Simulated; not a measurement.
An input and the part of its output that reports the observables at the nuclei.

The cell is a structure deposited in the COD, relaxed with PBE at fixed cell and then changed (volume scaled by 0.96, ions relaxed).

```yaml
crystal:
  lattice:
    - [-4.744992031, 4.744992031, 2.4168878328]
    - [4.744992031, -4.744992031, 2.4168878328]
    - [4.744992031, 4.744992031, -2.4168878328]
  atoms:
    - { symbol: Si, position: [0.75, 0.75, 0.0] }
    - { symbol: Si, position: [0.25, 0.25, 0.0] }
    - { symbol: Si, position: [0.1673891741, 0.6673891741, 0.8347783482] }
    - { symbol: Si, position: [0.6673891741, 0.8326108259, 0.5] }
    - { symbol: Si, position: [0.8326108259, 0.3326108259, 0.1652216518] }
    - { symbol: Si, position: [0.3326108259, 0.1673891741, 0.5] }
    - { symbol: Mo, position: [0.25, 0.75, 0.5] }
    - { symbol: Mo, position: [0.75, 0.25, 0.5] }
    - { symbol: Mo, position: [0.7240417369, 0.5766542782, 0.3006960151] }
    - { symbol: Mo, position: [0.5766542782, 0.2759582631, 0.8526125413] }
    - { symbol: Mo, position: [0.2759582631, 0.4233457218, 0.6993039849] }
    - { symbol: Mo, position: [0.4233457218, 0.7240417369, 0.1473874587] }
    - { symbol: Mo, position: [0.7759582631, 0.0766542782, 0.8526125413] }
    - { symbol: Mo, position: [0.9233457218, 0.7759582631, 0.6993039849] }
    - { symbol: Mo, position: [0.2240417369, 0.9233457218, 0.1473874587] }
    - { symbol: Mo, position: [0.0766542782, 0.2240417369, 0.3006960151] }
kpoints:
  mp_grid: { grid: [8, 8, 8] }
scf:
  occupations: { method: fermi_dirac, width: 0.05 }
hamiltonian:
  xc: pbe
  pseudopotentials: { kind: paw }
output:
  forces: true
  stress: true
  populations: true
  efg: { quadrupole_moments_barn: { Mo: -0.022 }, contact_densities: true }
relax:
  f_tol: 0.02
  max_steps: 60
```

```sh
dft run input.yaml --threads 4 --pin off --max-ram 8192MiB --backend cpu --events-out ev --progress --plain --runs-dir out
```

The run relaxes the ions first, and the block belongs to the relaxed positions.

Of the output, the block on the nuclei alone is shown; the set-up, the SCF iterations, energies, forces and stress are cut. One atom of each set with nearly equal values is shown.

```
--- PAW observables at the nuclei: V_zz in 10²¹ V/m², potentials from the cell's mean, atoms counted from 1 ---
  atom   1  Si V_zz =    +3.451903   η = 0.0000   by run symmetry: allowed
            electrostatic potential = -1372.810224 V   contact ρ = 12808.564044 e/Å³
  atom   3  Si V_zz =    +4.100309   η = 0.3440   by run symmetry: allowed
            electrostatic potential = -1372.793105 V   contact ρ = 12809.345882 e/Å³
  atom   7  Mo V_zz =    +3.175087   η = 0.0000   by run symmetry: allowed   C_q = -1.6890 MHz
            electrostatic potential = -6361.825446 V   contact ρ = 595265.495669 e/Å³
  atom   9  Mo V_zz =    +4.531669   η = 0.7918   by run symmetry: allowed   C_q = -2.4107 MHz
            electrostatic potential = -6361.604623 V   contact ρ = 595256.101233 e/Å³
```

The relaxation (2 steps) took 33 s of wall time (2 min of CPU time) and 1.6 GiB at its peak, on 4 threads of Intel Xeon Platinum 8375C CPU @ 2.90GHz (Ice Lake) (x86_64; 16 cores open to the job, memory cap 8.0 GiB, no GPU), a shared host with a load of 0.3 a core.

The run finds no gap above 0.1 eV (a metal, or nearly one), so the gradients can move by 10 % or more with the k-mesh. Without spin–orbit coupling (the program notes it for Mo) the gradients can shift by some per cent, and by up to a factor of two, as the program warns. At this changed cell the PBE pressure is 16 GPa.
